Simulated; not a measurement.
Computed with an electronic-structure code (plane waves, PAW, 420 eV cutoff): PBE, scalar-relativistic, no spin polarisation, Γ-centred 6×6×6 mesh, 0.05 eV Gaussian smearing. The datasets are the program's generated set soft_2.

A crystal of composition XI3, relaxed at this level of theory, gives this pattern between 10° and 80°.

Cu Kα1 powder pattern (kinematic, no thermal factors).
```tsv
2θ (°)	relative intensity
14.33	100
20.31	6
24.95	8
28.88	57
32.38	57
35.57	3
41.30	44
43.94	31
46.45	2
48.86	3
51.18	16
53.44	14
55.62	2
59.84	7
61.88	18
63.88	1
65.85	1
67.79	20
69.70	13
75.31	15
77.14	6
78.96	1
```

**Question.** Which lattice and cell does the pattern come from?

**Answer.** Cubic, space group Pm-3m (No. 221), a = 6.177 Å, b = 6.177 Å, c = 6.177 Å, α = 90.00°, β = 90.00°, γ = 90.00°. The line positions fix the lattice at most, not the space group, and lines under 1 % of the strongest aren't listed; this is the group of the computed cell.

The calculation on XI3, where X is one element, gave:

```yaml
Band_gap: zero (metallic)
Density_of_states_at_the_Fermi_level: 1.1 states/(eV·atom)
f_electrons_orthogonalised_atomic_orbitals: X 0.60
Formation_energy_from_the_elements_0_K_uncorrected: -0.97 eV/atom
Bulk_modulus_Birch–Murnaghan: 25 GPa
Pressure_derivative_B0′: 5.0
```

Sites: X on 1a, I on 3d.

**Question.** Which element is X?
A. Ac
B. Pa
C. Th
D. Ra

**Answer.** C. X is Th, so the compound is ThI3.

The start was a prototype's sites filled with these elements. The Crystallography Open Database lists the compound in space group Cccm, so this is a trial structure. The ideal cubic cell shuts out tilts of the octahedra, which such structures often take.

Scalar-relativistic only: spin–orbit splittings of the heavy atoms' levels are missing. The cell is a metal with an odd number of electrons, and spin polarisation wasn't tried. The program warned that the potential is rough where the density is thin (voids or gaps), so long spacings are poorly fixed.

Run times: 8 of the runs behind this (PBE single point; inputs of 4 atoms) needed 4.7 to 36 s of wall time each (median 5.1 s), on 2 threads of Arm Neoverse V2. Launch command: `dft run input.yaml --threads 2 --pin off --max-ram 3072MiB --backend cpu --events-out ev --progress --plain --runs-dir out`. The hosts were shared, and the program was a development build.
